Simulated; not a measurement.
Which arrangement of a defect in 4H-SiC is lowest?

Calculated with an electronic-structure code (density functional theory, PAW, plane waves); no spin–orbit coupling unless a column names it. Supercell Si96C97, charge +2, a = 12.312 Å, b = 15.994 Å, c = 10.076 Å, α = 90.00°, β = 90.00°, γ = 90.00°, the single k point (¼, ¼, ¼) without its symmetry partners. All starts hold the same atoms, so total energies compare directly. Each was relaxed with PBEsol in a fixed cell.

Starts (places in fractions of the cell):
- start 1: C started at a second open point at (0.500, 0.444, 0.625)
- start 2: C started in the widest void at (0.500, 0.556, 0.344)

Task: Which start is likely to end lowest, and by about how much?

Result: PBEsol: start 2, by 0.22 eV over the next.

```csv
start,PBEsol energy above the lowest (eV),moment (μB; PBEsol),nearest atoms at the end (Å)
start 1,0.22,0.0,"C 1.63, C 1.63, C 1.63, Si 1.98"
start 2,0.00,0.0,"C 1.66, C 1.66, C 1.67, Si 2.22"
```

By PBEsol the Boltzmann weight of the second against the lowest is about 0.08 at 1000 K, before site counts and vibrations.

Nearest atoms count from the first placed atom, else from the first vacant site. Each end is a point of small forces, not tested as a minimum, and a lower structure may exist that no start reached.

Timing: of two timed runs behind this (PBEsol relaxation; inputs of 193 atoms), the shorter needed 19 s of wall time and the longer 21 s, on one NVIDIA GB200 GPU, with 8 threads of Arm Neoverse V2. The hosts were shared, so the times are rough. The program was a development build.
